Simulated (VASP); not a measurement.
Crystal: Ta2SiO3.

```xyz
6
Lattice="4.5327 0.0000 0.0000 -2.2664 3.9255 0.0000 0.0000 0.0000 4.8954" Properties=species:S:1:pos:R:3 pbc="T T T"
Ta    2.2664    1.3085    3.9220
Ta    0.0000    2.6170    0.9735
Si    0.0000    0.0000    2.4477
O     1.1332    1.9627    0.0000
O    -1.1332    1.9627    0.0000
O     2.2664    0.0000    0.0000
```

The cell was built by a generator and needn't be a form met in nature.

```yaml
Program: VASP 6.6.1
Task: relaxation of cell and atoms
Functional: PBE
Potentials_or_basis: VASP PAW PBE potentials, release 64 (Ta_pv, Si, O)
Cutoff: 520 eV
k_mesh: 4 × 4 × 3
Occupations: gaussian, width 0.15 eV
Spin: no spin polarisation
```

At the start: pressure 97.6 GPa; volume 14.52 Å³/atom.

Problem. How do energy, volume and symmetry change on relaxing?

Solution. Over 19 steps the energy falls by 1592.0 meV/atom and the volume is 16.34 Å³/atom (+12.6 %); space group P-3m1 (No. 164, to 0.05 Å).

The path:
| step | energy change (eV) | largest force (eV/Å) | pressure (GPa) | volume (Å³) |
| --- | --- | --- | --- | --- |
| 1 | 0.0000 | 28.2973 | 97.62 | 87.10 |
| 2 | 31.2668 | 0.2560 | -37.37 | 252.97 |
| 3 | 15.4753 | 2.1672 | -30.86 | 182.63 |
| 4 | 8.3892 | 3.4393 | -32.37 | 153.24 |
| 5 | -2.3278 | 7.3340 | -30.73 | 117.08 |
| 6 | -7.3430 | 6.8884 | -17.31 | 101.35 |
| 7 | -8.6561 | 3.3135 | -0.33 | 94.05 |
| 8 | -8.7352 | 1.3815 | 7.89 | 91.69 |
| 9 | -8.7377 | 1.7872 | 6.30 | 92.10 |
| 10 | -9.4862 | 0.1358 | 0.07 | 99.83 |
| 11 | -9.5136 | 0.2087 | -1.19 | 101.89 |
| 12 | -9.5138 | 0.1557 | -1.27 | 101.70 |
| 13 | -9.5134 | 0.1241 | -1.21 | 101.51 |
| 14 | -9.5233 | 0.6496 | 1.32 | 99.97 |
| 15 | -9.5234 | 0.6314 | 1.15 | 100.09 |
| 16 | -9.5304 | 0.5004 | 0.87 | 99.83 |
| 17 | -9.5453 | 0.2507 | 0.42 | 99.04 |
| 18 | -9.5505 | 0.1918 | -0.22 | 97.44 |
| 19 | -9.5522 | 0.0402 | -0.11 | 98.05 |

Final structure:
```yaml
crystal:
  lattice:
    - [4.95812, 0.00000, 0.00000]
    - [-2.47906, 4.29386, 0.00000]
    - [0.00000, 0.00000, 4.60572]
  atoms:
    - { symbol: Ta, position: [0.66667, 0.33333, 0.73697] }
    - { symbol: Ta, position: [0.33333, 0.66667, 0.26303] }
    - { symbol: Si, position: [0.00000, 0.00000, 0.50000] }
    - { symbol: O, position: [0.50000, 0.50000, 0.00000] }
    - { symbol: O, position: [0.00000, 0.50000, 0.00000] }
    - { symbol: O, position: [0.50000, 0.00000, 0.00000] }
```

Caveat: the k mesh is coarse (spacing up to 0.43 Å⁻¹), so the values aren't converged.

Run time: the PBE cell relaxation behind this (6 atoms in its input) took 3.3 min on 2 MPI ranks of Intel Xeon Platinum 8488C (Sapphire Rapids). Command: `mpirun -np 2 vasp_std > vasp.out`. The host was shared with other jobs, which can slow a run.
